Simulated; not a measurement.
CuScO2 as one 4-atom ordering (R-3m) on the rocksalt lattice, relaxed with r2SCAN. The symmetry is R-3m (No. 166, trigonal); a = 3.177 Å, c = 14.775 Å in the conventional setting, 10.76 Å³ an atom. Around Cu lie 6 O at 2.30 Å; around Sc lie 6 O at 2.13 Å; around O lie 3 Sc at 2.13 Å and 3 Cu at 2.30 Å.

The axes x, y and z are those of this cell:
```xyz
4
Lattice="1.5885 0.9171 4.9249 -1.5885 0.9171 4.9249 0.0000 -1.8342 4.9249" Properties=species:S:1:pos:R:3 pbc="T T T"
Cu    1.5885    0.9171    4.9249
Sc    0.0000    0.0000    7.3873
O     0.0000    0.0000    3.5369
O     0.0000    0.0000   11.2377
```

Unstrained: With PBE the valence top lies at k = (-0.052, 0.255, 0.255) and the conduction bottom at Γ, 0.921 eV higher; the smallest vertical gap, at Γ, is 1.601 eV. The r2SCAN gap is indirect, 1.359 eV (k = (-0.052, 0.255, 0.255) to Γ), below the direct gap of 2.014 eV at Γ. The HSE06 gap is indirect, 2.911 eV (k = (-0.052, 0.255, 0.255) to Γ), below the direct gap of 3.729 eV at Γ. Meshes: PBE 10×10×10, r2SCAN 10×10×10, HSE06 6×6×6. Strains are changes of length per length, and xy shears are angles. After each strain the atoms were relaxed again with r2SCAN within the symmetry that the strain leaves, so tilts or polar shifts that break it weren't tested; points keep the names that they have in the unstrained zone. These are computed values for a spin-unpolarised cell that may be hypothetical; none is a measurement.

(1) Estimate what epitaxial -4.87 % in the xy plane, free normal strain +6.57 % does to the gap.

(2) Estimate what xy shear, engineering strain (angle) -3.13 % does to the gap.

Answers

(1) PBE: the gap goes from 0.921 to 0.920 eV (-0.001 eV); the edges go from (-0.052, 0.255, 0.255) → Γ to (-0.042, 0.271, 0.271) → Γ. r2SCAN: the gap goes from 1.359 to 1.355 eV (-0.004 eV); the edges go from (-0.052, 0.255, 0.255) → Γ to (-0.042, 0.271, 0.271) → Γ. HSE06: the gap goes from 2.911 to 2.973 eV (+0.062 eV); the edges go from (-0.052, 0.255, 0.255) → Γ to (-0.042, 0.271, 0.271) → Γ. The r2SCAN energy rises by 53.6 meV an atom.

(2) PBE: the gap goes from 0.921 to 0.881 eV (-0.040 eV); the edges go from (-0.052, 0.255, 0.255) → Γ to (-0.047, 0.255, 0.260) → Γ. r2SCAN: the gap goes from 1.359 to 1.314 eV (-0.045 eV); the edges go from (-0.052, 0.255, 0.255) → Γ to (-0.047, 0.255, 0.260) → Γ. HSE06: the gap goes from 2.911 to 2.861 eV (-0.050 eV); the edges go from (-0.052, 0.255, 0.255) → Γ to (-0.047, 0.255, 0.260) → Γ. The r2SCAN energy rises by 2.5 meV an atom.

Where an edge lies off the special points, it is a point of the mesh or the k point where a search put PBE's edge or least direct gap, reused for the other functionals, whose own edges may lie a little apart.

Coordinates of k points refer to the reciprocal vectors of the primitive cell of the runs.

Wall times with 4 atoms in the input: PBE single point (3 runs), 1.9 to 7.2 s each; r2SCAN single point (3 runs), 3 to 17 s each; HSE06 single point (3 runs), 54 s to 4.9 min each. They ran on 2 to 4 threads of Arm Neoverse N1 (where recorded). Launch command of the longest: `dft run input.yaml --threads 2 --pin off --max-ram 2211MiB --backend cpu --events-out ev --progress --plain --runs-dir out`. The times give a sense of scale, and aren't a controlled comparison. Some hosts were shared, so the times are rough. The program was a development build.
